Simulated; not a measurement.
A crystal relaxed with r2SCAN has space group Pmn2_1 (No. 31) and a = 3.144 Å, b = 5.445 Å, c = 5.087 Å.

| atom | site | x | y | z |
| --- | --- | --- | --- | --- |
| Al | 2a | 0.0000 | 0.0812 | 0.0023 |
| Ga | 2a | 0.5000 | 0.5857 | 0.0014 |
| Xx | 2a | 0.0000 | 0.0751 | 0.6280 |
| Xx | 2a | 0.5000 | 0.5907 | 0.6183 |

The r2SCAN gap is direct at Γ: 3.45 eV. With HSE06 the gap is 4.26 eV and direct, at Γ. PBE gives a direct gap of 2.95 eV at Γ. Meshes: r2SCAN 8×6×6, HSE06 6×4×4, PBE 8×6×6. r2SCAN's ε∞ is 4.7 along x and y, 4.9 along z.

Problem. Which element is Xx?
A. As
B. P
C. Bi
D. N

Solution. D. Xx is N: AlGaN₂ as one 8-atom ordering (Pmn2_1) on the wurtzite lattice. Al is surrounded by 4 N at 1.88–1.90 Å; Ga is surrounded by 4 N at 1.94–1.96 Å; N is surrounded by 3 Al at 1.90 Å and 1 Ga at 1.96 Å; N is surrounded by 1 Al at 1.88 Å and 3 Ga at 1.94–1.95 Å.

These are computed values for a spin-unpolarised cell that may be hypothetical; none is a measurement.

The meshes of the hybrids are coarse, so their gaps aren't converged to the digits shown.

For a response run the program warns that the ground state's bands aren't all converged, so ε∞ carries an extra error.

Timing: 7 timed runs behind this (inputs of 8 atoms) took 13 s to 2 min of wall time each (median 43 s), on 2 threads of AMD EPYC 7R13 (Zen 3), plus one NVIDIA H100 GPU for 3 of the runs. The hosts were shared, so the times are rough. The program was a development build.
